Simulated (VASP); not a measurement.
Wanted: the native input for a VASP 6.6.1 run.

| Quantity | Value |
| --- | --- |
| Task | relaxation of cell and atoms |
| Functional | revPBE |
| Potentials or basis | VASP PAW PBE potentials, release 64 (Eu, S) |
| Cutoff | 600 eV |
| k mesh | 5 × 5 × 5 |
| Occupations | fermi-dirac, width 0.05 eV |
| Spin | collinear spin, ferromagnetic start |
| Starting moments | [7.0, 0.0] μB |
| Further INCAR settings | ALGO = Normal; EDIFF = 1e-06; IBRION = 2; EDIFFG = -0.005; NSW = 60; ISIF = 3 |

The structure of EuS lies in POSCAR:

```
EuS
1.0
    0.0000000000      3.2996728900      3.2996728900
    3.2996728900      0.0000000000      3.2996728900
    3.2996728900      3.2996728900      0.0000000000
Eu S
1 1
Direct
    0.0000000000      0.0000000000      0.0000000000
    0.2500000000      0.2500000000      0.2500000000
```

Measurements of this composition are mostly on another form, of space group No. 225.

One way to write it, as run:

INCAR

```
PREC = Accurate ; ENCUT = 600
EDIFF = 1E-6 ; ISMEAR = -1
SIGMA = 0.05 ; LREAL = False
LASPH = True ; NELM = 120
ALGO = Normal ; ISIF = 3
LWAVE = False ; LCHARG = False
ISPIN = 2 ; MAGMOM = 7 0
LORBIT = 11 ; LMAXMIX = 6
GGA = RE ; IBRION = 2
NSW = 60 ; EDIFFG = -0.005
```

KPOINTS

```
Automatic mesh
0
Gamma
  5 5 5
```

Potentials or basis: VASP PAW PBE potentials, release 64 (Eu, S).

Run with:

```sh
$ cat potpaw_PBE.64/Eu/POTCAR potpaw_PBE.64/S/POTCAR > POTCAR
$ mpirun -np 1 vasp_std > vasp.out
```

Results of the run:

- Relaxed volume: 35.41 Å³/atom
- Relaxed cell: a = 4.644 Å, b = 4.644 Å, c = 4.644 Å, α = 60.00°, β = 60.00°, γ = 60.00°
- Space group after relaxing (to 0.05 Å): F-43m (No. 216)
- Energy gained by relaxing: 0.6 meV/atom
- Ionic steps: 4
- Pressure after relaxing: 0.0 GPa
- Band gap on the k mesh: 0.42 eV, direct
- Net moment: 7.00 μB per cell
- Site moments: Eu +6.62; S -0.06 μB
- Valence electrons inside the program's atomic spheres: Eu 14.81; S 3.78

Caveat: the PAW data sets were made with another functional, which shifts forces and pressure a little; spin-orbit coupling is left out, which moves the levels of the heavy elements; an odd mesh through Γ misses points on the zone boundary, where band edges often lie; a cell with one magnetic atom can't hold antiferromagnetic order, which such compounds often take; without U or exact exchange the f levels are misplaced, which can close gaps and shift moments and volumes.

Wall time 3.4 min on 1 thread of Intel(R) Xeon(R) Platinum 8488C (Sapphire Rapids) (shared host), peak memory 0.3 GiB.
